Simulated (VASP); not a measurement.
# CaS in VASP: work function with PBE

Aim: the work function of CaS with PBE.

Everything below comes from runs of VASP 6.6.1. Logs are shortened: lines on timing, memory, paths and dates and some standing lists are left out, and cuts for length are marked.

**1. The structure**

The cell holds a slab with vacuum, 8 atoms: a = 3.995 Å, b = 3.995 Å, c = 22.475 Å, α = 90.00°, β = 90.00°, γ = 90.00°.

The cell was built by a generator and needn't be a form met in nature.

**2. Work function, PBE**

The input, INCAR:

```
SYSTEM = CaS
ALGO     = Normal         ! electronic algorithm
DIPOL    = 0.5 0.5 0.500
EDIFF    = 1E-6           ! SCF threshold, eV
ENCUT    = 520            ! plane-wave cutoff, eV
GGA      = PE             ! functional
IDIPOL   = 3            
ISIF     = 2              ! what is computed and relaxed
ISMEAR   = 0              ! smearing method
KPAR     = 2            
LASPH    = .TRUE.         ! aspherical terms in the spheres
LCHARG   = .TRUE.         ! write CHGCAR
LDIPOL   = .TRUE.       
LREAL    = .FALSE.        ! projectors in reciprocal space
LVACPOTAV= .TRUE.       
LVHAR    = .TRUE.       
LWAVE    = .FALSE.        ! write WAVECAR
NELM     = 60             ! most SCF steps
PREC     = Accurate       ! precision mode
SIGMA    = 0.03           ! smearing width, eV
```

The input, KPOINTS:

```
k-points
0
G
  7 7 1
  0 0 0
```

The input, POSCAR:

```
CaS                                     
1.0
    3.9951533000      0.0000000000      0.0000000000
    0.0000000000      3.9951533000      0.0000000000
    0.0000000000      0.0000000000     22.4750000000
  Ca              S             
     4     4
Direct
     0.0000000000000000    0.0000000000000000    0.3119101650314373
     0.5000000000000000    0.5000000000000000    0.4351336641701010
     0.0000000000000000    0.0000000000000000    0.5648663358298991
     0.5000000000000000    0.5000000000000000    0.6880898349685629
     0.5000000000000000    0.5000000000000000    0.3069823507345189
     0.0000000000000000    0.0000000000000000    0.4366597322790968
     0.5000000000000000    0.5000000000000000    0.5633402677209031
     0.0000000000000000    0.0000000000000000    0.6930176492654809
```

Potentials or basis: VASP PAW PBE potentials, release 64 (Ca_sv, S).

Launch:

```sh
> cat potpaw_PBE.64/Ca_sv/POTCAR potpaw_PBE.64/S/POTCAR > POTCAR
> mpirun -np 2 vasp_std > vasp.out
```

OUTCAR:

```text
SYSTEM = CaS
   EDIFF = 1E-6
   ENCUT = 520
   GGA = PE
   ISIF = 2
   ISMEAR = 0
   LASPH = .TRUE.
   LREAL = .FALSE.
   NELM = 60
   PREC = Accurate

 ion  position               nearest neighbor table
   1  0.000  0.000  0.312-   6 2.80   5 2.83   5 2.83   5 2.83   5 2.83
   2  0.500  0.500  0.435-   6 2.83   6 2.83   6 2.83   6 2.83   5 2.88   7 2.88
   3  0.000  0.000  0.565-   7 2.83   7 2.83   7 2.83   7 2.83   8 2.88   6 2.88
   4  0.500  0.500  0.688-   7 2.80   8 2.83   8 2.83   8 2.83   8 2.83
   5  0.500  0.500  0.307-   1 2.83   1 2.83   1 2.83   1 2.83   2 2.88
   6  0.000  0.000  0.437-   1 2.80   2 2.83   2 2.83   2 2.83   2 2.83   3 2.88
   7  0.500  0.500  0.563-   4 2.80   3 2.83   3 2.83   3 2.83   3 2.83   2 2.88
   8  0.000  0.000  0.693-   4 2.83   4 2.83   4 2.83   4 2.83   3 2.88

  LATTYP: Found a simple tetragonal cell.
 ALAT       =     3.9951533000
 C/A-ratio  =     5.6255663581

  Lattice vectors:

 A1 = (   3.9951533000,   0.0000000000,   0.0000000000)
 A2 = (   0.0000000000,   3.9951533000,   0.0000000000)
 A3 = (   0.0000000000,   0.0000000000,  22.4750000000)

Analysis of symmetry for initial positions (statically):
=====================================================================
 Subroutine PRICEL returns:
 Original cell was already a primitive cell.

 Routine SETGRP: Setting up the symmetry group for a
 simple tetragonal supercell.

 Subroutine GETGRP returns: Found 16 space group operations
 (whereof  8 operations were pure point group operations)
 out of a pool of 16 trial point group operations.

The static configuration has the point symmetry C_4v.
 The point group associated with its full space group is D_4h.

Analysis of symmetry for dynamics (positions and initial velocities):
=====================================================================
 Subroutine PRICEL returns:
 Original cell was already a primitive cell.

 Routine SETGRP: Setting up the symmetry group for a
 simple tetragonal supercell.

 Subroutine GETGRP returns: Found 16 space group operations
 (whereof  8 operations were pure point group operations)
 out of a pool of 16 trial point group operations.

The dynamic configuration has the point symmetry C_4v.
 The point group associated with its full space group is D_4h.

 Subroutine INISYM returns: Found 16 space group operations
 (whereof  8 operations are pure point group operations),
 and found     1 'primitive' translations

[... 100 lines left out ...]
   TEBEG  =    0.0;   TEEND  =   0.0 temperature during run
   PSTRESS=    0.0 pullay stress
   NELECT =      64.0000    total number of electrons
   NUPDOWN=      -1.0000    fix difference up-down
   EMIN   =  10.00;   EMAX   =-10.00  energy-range for DOS
   EFERMI =   0.00;   METHOD = LEGACY
   ISMEAR =     0;   SIGMA  =   0.03  broadening in eV -4-tet -1-fermi 0-gaus
   EFERMI_NEDOS =   21; number of points for ismear=-14 and -15
   IALGO  =     38    algorithm
   IMIX   =      4    mixing-type and parameters
     AMIX     =   0.40;   BMIX     =  1.00
     AMIX_MAG =   1.60;   BMIX_MAG =  1.00
  volume/ion in A,a.u.               =      44.84       302.60
  Fermi-wavevector in a.u.,A,eV,Ry     =   0.921607  1.741585 11.556247  0.849360
  Thomas-Fermi vector in A             =   2.047043
   LORBIT       =      0    0 simple, 1 ext, 2 COOP (PROOUT), +10 PAW based schemes
   GGA     = PE    functional components
   LHFCALC =     F    Hartree Fock is set to
   AEXX    =    0.0000 exact exchange contribution
   IVDW    =     0    specifies the selected vdW correction
   LEPSILON=     F    determine dielectric tensor
   LRPA    =     F    only Hartree local field effects (RPA)
 non-spin polarized calculation
 Gauss-broadening in eV      SIGMA  =   0.03
  energy-cutoff  :      520.00
  volume of cell :      358.73
 maximum number of plane-waves:      9719
 NGX is ok and might be reduce to    30
   NGX = 15   NGY = 15   NGZ = 83

 dipolmoment           0.000000      0.000000      0.000000 electrons x Angstroem

 number of electron      63.9999987 magnetization

 dipolmoment           0.000000      0.000000     -0.000000 electrons x Angstroem

 Free energy of the ion-electron system (eV)
  ---------------------------------------------------
  ext. energy  EPLUGINS =         0.00000000
  ---------------------------------------------------
  free energy    TOTEN  =       -40.62224406 eV

  energy without entropy =      -40.62224406  energy(sigma->0) =      -40.62224406

 E-fermi :  -0.6890     XC(G=0):  -5.3323

 val. band max:       -0.9469531839   @ k =   0.0000   0.0000   0.0000
 cond. band min:       1.5064113057   @ k =   0.0000   0.0000   0.0000
 fundamental gap:      2.4533644897
 Fermi energy:        -0.6890264782

 k-point     1 :       0.0000    0.0000    0.0000
  band No.  band energies     occupation
      1     -40.3701      2.00000
      2     -40.3701      2.00000
      3     -40.0967      2.00000
      4     -40.0899      2.00000
      5     -21.4952      2.00000
      6     -21.4947      2.00000
[... 399 lines left out ...]
     37       4.2703      0.00000
     38       4.3670      0.00000

------------------------ aborting loop because EDIFF is reached ----------------------------------------

  FORCE on cell =-STRESS in cart. coord.  units (eV):
  Direction    XX          YY          ZZ          XY          YZ          ZX
  --------------------------------------------------------------------------------------
  -------------------------------------------------------------------------------------
  Total       -0.1243129     -0.1243129     -0.0464478      0.0000000      0.0000000      0.0000000
  in kB       -0.5552136     -0.5552136     -0.2074480      0.0000000      0.0000000      0.0000000
  external PRESSURE =      -0.4392917 kB  Pullay stress =       0.0000000 kB

 VOLUME and BASIS-vectors are now :
 -----------------------------------------------------------------------------
  energy-cutoff  :      520.00
  volume of cell :      358.73
      direct lattice vectors                 reciprocal lattice vectors
     3.995153300  0.000000000  0.000000000     0.250303286  0.000000000  0.000000000
     0.000000000  3.995153300  0.000000000     0.000000000  0.250303286  0.000000000
     0.000000000  0.000000000 22.475000000     0.000000000  0.000000000  0.044493882

 POSITION                                       TOTAL-FORCE (eV/Angst)
 -----------------------------------------------------------------------------------
      0.00000      0.00000      7.01018         0.000000      0.000000     -0.002301
      1.99758      1.99758      9.77963         0.000000      0.000000     -0.002133
      0.00000      0.00000     12.69537        -0.000000      0.000000      0.002133
      1.99758      1.99758     15.46482         0.000000      0.000000      0.002301
      1.99758      1.99758      6.89943        -0.000000      0.000000     -0.002779
      0.00000      0.00000      9.81393         0.000000      0.000000      0.009482
      1.99758      1.99758     12.66107         0.000000     -0.000000     -0.009482
      0.00000      0.00000     15.57557         0.000000     -0.000000      0.002779
 -----------------------------------------------------------------------------------
    total drift:                                0.000000      0.000000      0.000000

  FREE ENERGIE OF THE ION-ELECTRON SYSTEM (eV)
  ---------------------------------------------------
  free  energy   TOTEN  =       -40.6222440616 eV

  energy  without entropy=      -40.6222440616  energy(sigma->0) =      -40.62224406

 vacuum level on the upper side and lower side of the slab         3.916         3.916
```

OSZICAR:

```text
N       E                     dE             d eps       ncg     rms          rms(c)
DAV:   1     0.603489724182E+03    0.60349E+03   -0.29823E+04   840   0.144E+03
DAV:   2     0.130340628289E+02   -0.59046E+03   -0.57891E+03   946   0.396E+02
DAV:   3    -0.381333606862E+02   -0.51167E+02   -0.50822E+02  1096   0.940E+01
DAV:   4    -0.422442664558E+02   -0.41109E+01   -0.41069E+01  1344   0.270E+01
[... 14 lines left out ...]
DAV:  19    -0.406221924080E+02   -0.16099E-03   -0.26546E-05   686   0.996E-03    0.313E-03
DAV:  20    -0.406222385672E+02   -0.46159E-04   -0.71192E-06   756   0.467E-03    0.244E-03
DAV:  21    -0.406222405588E+02   -0.19916E-05   -0.13820E-07   560   0.152E-03    0.125E-03
DAV:  22    -0.406222437717E+02   -0.32129E-05   -0.28158E-07   524   0.131E-03    0.406E-04
DAV:  23    -0.406222440616E+02   -0.28988E-06   -0.50313E-08   548   0.820E-04
   1 F= -.40622244E+02 E0= -.40622244E+02  d E =-.546019E-35
```

stdout:

```text
POSCAR found type information on POSCAR CaS
 POSCAR found :  2 types and       8 ions
 scaLAPACK will be used
 LDA part: xc-table for (Slater+PW92), standard interpolation
 POSCAR, INCAR and KPOINTS ok, starting setup
 FFT: planning ... GRIDC
 FFT: planning ... GRID_SOFT
 FFT: planning ... GRID
 WAVECAR not read
 entering main loop
 -----------------------------------------------------------------------------
|                                                                             |
|           W    W    AA    RRRRR   N    N  II  N    N   GGGG   !!!           |
|           W    W   A  A   R    R  NN   N  II  NN   N  G    G  !!!           |
|           W    W  A    A  R    R  N N  N  II  N N  N  G       !!!           |
|           W WW W  AAAAAA  RRRRR   N  N N  II  N  N N  G  GGG   !            |
|           WW  WW  A    A  R   R   N   NN  II  N   NN  G    G                |
|           W    W  A    A  R    R  N    N  II  N    N   GGGG   !!!           |
|                                                                             |
|     Did not find any points to average over, which means that no vacuum     |
|     field-free region was found. Please increase the size of  your cell     |
|     in the dimension of the dipole correction to obtain accurate            |
|     workfunction values.                                                    |
|                                                                             |
 -----------------------------------------------------------------------------
```

Run time: 2.6 min. Hardware: 2 MPI ranks of Intel Xeon Platinum 8488C (Sapphire Rapids), shared host; peak memory 0.4 GiB.

Results:

| Quantity | Value |
| --- | --- |
| Free energy | -40.6222 eV |
| Largest force | 0.009 eV/Å |
| Band gap on the k mesh | 2.45 eV, direct |
| Ionisation potential of the upper face | 4.86 eV |

Forces in eV/Å, atoms in the order of the input:
```
Ca   0.000  0.000 -0.002
Ca   0.000  0.000 -0.002
Ca   0.000  0.000  0.002
Ca   0.000  0.000  0.002
S    0.000  0.000 -0.003
S    0.000  0.000  0.009
S    0.000  0.000 -0.009
S    0.000  0.000  0.003
```

As with any semilocal functional, this PBE gap is likely too small.
